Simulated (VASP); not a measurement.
# HgS (P-6m2) in VASP: a run that goes wrong, beside a sound one

A flawed run on HgS and a sound one for comparison.

All numbers are computed with VASP 6.6.1; they aren't measurements. Logs are shortened: lines on timing, memory, paths and dates and some standing lists are left out, and cuts for length are marked.

## (1) The structure

Symmetry: P-6m2, No. 187, hexagonal system. The conventional cell has a = 3.842 Å, b = 3.842 Å, c = 3.492 Å, α = 90.00°, β = 90.00°, γ = 120.00°. Hg (site symmetry -6m2) has 6 S at 2.82 Å as nearest neighbours. S (site symmetry -6m2) is surrounded by 6 Hg at 2.82 Å.

The cell was built by a generator and needn't be a form met in nature.

## (2) A run with an altered input

The input, INCAR:

```
PREC = Accurate
ENCUT = 520
EDIFF = 1E-7
ISMEAR = -1
SIGMA = 0.05
LREAL = False
LASPH = True
NELM = 90
ALGO = Normal
ISIF = 2
LWAVE = False
LCHARG = False
NBANDS = 8
```

The input, KPOINTS:

```
Automatic mesh
0
Gamma
  8 8 8
```

The input, POSCAR:

```
HgS
1.0
    3.8423700000      0.0000000000      0.0000000000
   -1.9211800000      3.3275900000      0.0000000000
    0.0000000000      0.0000000000      3.4917800000
Hg S
1 1
Direct
    0.0000000000      0.0000000000      0.0000000000
    0.3333300000      0.6666700000      0.5000000000
```

The input, KPOINTS_OPT:

```
path GMKGALHA,LM,KH
10
line-mode
reciprocal
 0.0000000000  0.0000000000  0.0000000000  G
 0.5000000000  0.0000000000  0.0000000000  M

 0.5000000000  0.0000000000  0.0000000000  M
 0.3333333333  0.3333333333  0.0000000000  K

 0.3333333333  0.3333333333  0.0000000000  K
 0.0000000000  0.0000000000  0.0000000000  G

 0.0000000000  0.0000000000  0.0000000000  G
 0.0000000000  0.0000000000  0.5000000000  A

 0.0000000000  0.0000000000  0.5000000000  A
 0.5000000000  0.0000000000  0.5000000000  L

 0.5000000000  0.0000000000  0.5000000000  L
 0.3333333333  0.3333333333  0.5000000000  H

 0.3333333333  0.3333333333  0.5000000000  H
 0.0000000000  0.0000000000  0.5000000000  A

 0.5000000000  0.0000000000  0.5000000000  L
 0.5000000000  0.0000000000  0.0000000000  M

 0.3333333333  0.3333333333  0.0000000000  K
 0.3333333333  0.3333333333  0.5000000000  H
```

Potentials or basis: VASP PAW LDA potentials, release 64 (Hg, S).

Run with:

```sh
$ cat potpaw_LDA.64/Hg/POTCAR potpaw_LDA.64/S/POTCAR > POTCAR
$ mpirun -np 1 vasp_std > vasp.out
```

OUTCAR:

```text
PREC = Accurate
   ENCUT = 520
   EDIFF = 1E-7
   ISMEAR = -1
   LREAL = False
   LASPH = True
   NELM = 90
   ISIF = 2

 ion  position               nearest neighbor table
[... 108 lines left out ...]
 -0.125000  0.375000  0.000000      4.000000
 -0.375000  0.250000  0.000000      4.000000
  0.375000  0.125000  0.000000      4.000000
 -0.125000  0.500000  0.000000      4.000000
  0.500000  0.375000  0.000000      4.000000
  0.250000  0.250000  0.000000      2.000000
 -0.250000  0.500000  0.000000      4.000000
  0.375000  0.250000  0.000000      4.000000
  0.375000  0.375000  0.000000      2.000000
  0.000000  0.000000  0.125000      2.000000
  0.125000  0.000000  0.125000      8.000000
 -0.125000  0.125000  0.125000      4.000000
 [... further k-points ...]
```

On the terminal:

```text
POSCAR found type information on POSCAR HgS
 POSCAR found :  2 types and       2 ions
[... 23 lines left out ...]

1
```

It took 0.7 s on 1 thread of Intel Xeon Platinum 8488C (Sapphire Rapids), shared host.

The program refused the input. The input was made wrong on purpose: too few bands (NBANDS = 8).

## (3) Band structure, LDA

POSCAR is that of step 2.

The input, INCAR.step1:

```
SYSTEM = HgS
ALGO = Normal
EDIFF = 1E-7
ENCUT = 520
ISIF = 2
ISMEAR = -1
LASPH = .TRUE.
LCHARG = .TRUE.
LREAL = .FALSE.
LWAVE = .FALSE.
NBANDS = 16
NELM = 80
PREC = Accurate
SIGMA = 0.05
```

The input, KPOINTS.step1:

```
k-points
0
G
  8 8 8
  0 0 0
```

The input, INCAR.step2:

```
SYSTEM = HgS
ALGO = Normal
EDIFF = 1E-7
ENCUT = 520
ICHARG = 11
ISIF = 2
ISMEAR = 0
LASPH = .TRUE.
LCHARG = .FALSE.
LREAL = .FALSE.
LWAVE = .FALSE.
NBANDS = 16
NELM = 80
PREC = Accurate
SIGMA = 0.05
```

The input, KPOINTS.step2:

```
path GMKGALHA,LM,KH
20
line-mode
reciprocal
 0.0000000000  0.0000000000  0.0000000000  G
 0.5000000000  0.0000000000  0.0000000000  M

 0.5000000000  0.0000000000  0.0000000000  M
 0.3333333333  0.3333333333  0.0000000000  K

 0.3333333333  0.3333333333  0.0000000000  K
 0.0000000000  0.0000000000  0.0000000000  G

 0.0000000000  0.0000000000  0.0000000000  G
 0.0000000000  0.0000000000  0.5000000000  A

 0.0000000000  0.0000000000  0.5000000000  A
 0.5000000000  0.0000000000  0.5000000000  L

 0.5000000000  0.0000000000  0.5000000000  L
 0.3333333333  0.3333333333  0.5000000000  H

 0.3333333333  0.3333333333  0.5000000000  H
 0.0000000000  0.0000000000  0.5000000000  A

 0.5000000000  0.0000000000  0.5000000000  L
 0.5000000000  0.0000000000  0.0000000000  M

 0.3333333333  0.3333333333  0.0000000000  K
 0.3333333333  0.3333333333  0.5000000000  H
```

Potentials or basis: VASP PAW LDA potentials, release 64 (Hg, S).

Run with:

```sh
$ cat potpaw_LDA.64/Hg/POTCAR potpaw_LDA.64/S/POTCAR > POTCAR
$ cp INCAR.step1 INCAR
$ cp KPOINTS.step1 KPOINTS
$ mpirun -np 1 vasp_std > vasp.out
$ cp INCAR.step2 INCAR
$ cp KPOINTS.step2 KPOINTS
$ mpirun -np 1 vasp_std > vasp.out
```

Run time: 2.3 min. Hardware: 1 thread of Intel Xeon Platinum 8488C (Sapphire Rapids), shared host; peak memory 0.24 GiB.

Results (log left out):

* Band gap along the path: none (metal or under the smearing width)

Levels at the corners of the path, in eV from the Fermi level:
```
point  band 5  band 6  band 7  band 8  band 9  band 10  band 11  band 12  band 13  band 14
    Γ   -5.78   -5.78   -1.44   -1.15   -0.44    -0.44     6.85     6.85     7.41    11.06
    M   -5.84   -5.79   -4.86   -1.84    0.18     1.62     5.41     8.01     8.38    10.28
    M   -5.84   -5.79   -4.86   -1.84    0.18     1.62     5.41     8.01     8.38    10.28
    K   -5.93   -5.58   -4.81   -3.49    0.37     3.82     5.71     6.67     8.46    10.88
    K   -5.93   -5.58   -4.81   -3.49    0.37     3.82     5.71     6.67     8.46    10.88
    Γ   -5.78   -5.78   -1.44   -1.15   -0.44    -0.44     6.85     6.85     7.41    11.06
    Γ   -5.78   -5.78   -1.44   -1.15   -0.44    -0.44     6.85     6.85     7.41    11.06
    A   -6.10   -6.10   -4.86   -0.09   -0.09     3.79     4.07     8.80     8.80    10.77
    A   -6.10   -6.10   -4.86   -0.09   -0.09     3.79     4.07     8.80     8.80    10.77
    L   -5.70   -5.48   -3.34   -2.85   -1.16     0.09     5.40     5.76     6.65    11.07
    L   -5.70   -5.48   -3.34   -2.85   -1.16     0.09     5.40     5.76     6.65    11.07
    H   -5.51   -5.31   -3.06   -2.66   -1.20    -0.56     2.44     7.30     9.28    10.85
    H   -5.51   -5.31   -3.06   -2.66   -1.20    -0.56     2.44     7.30     9.28    10.85
    A   -6.10   -6.10   -4.86   -0.09   -0.09     3.79     4.07     8.80     8.80    10.77
    L   -5.70   -5.48   -3.34   -2.85   -1.16     0.09     5.40     5.76     6.65    11.07
    M   -5.84   -5.79   -4.86   -1.84    0.18     1.62     5.41     8.01     8.38    10.28
    K   -5.93   -5.58   -4.81   -3.49    0.37     3.82     5.71     6.67     8.46    10.88
    H   -5.51   -5.31   -3.06   -2.66   -1.20    -0.56     2.44     7.30     9.28    10.85
```

Caveat: the log is that of the step along the path at fixed density, whose energy, stress, charges and moments have no meaning; spin-orbit coupling is left out, which moves the levels of the heavy elements.
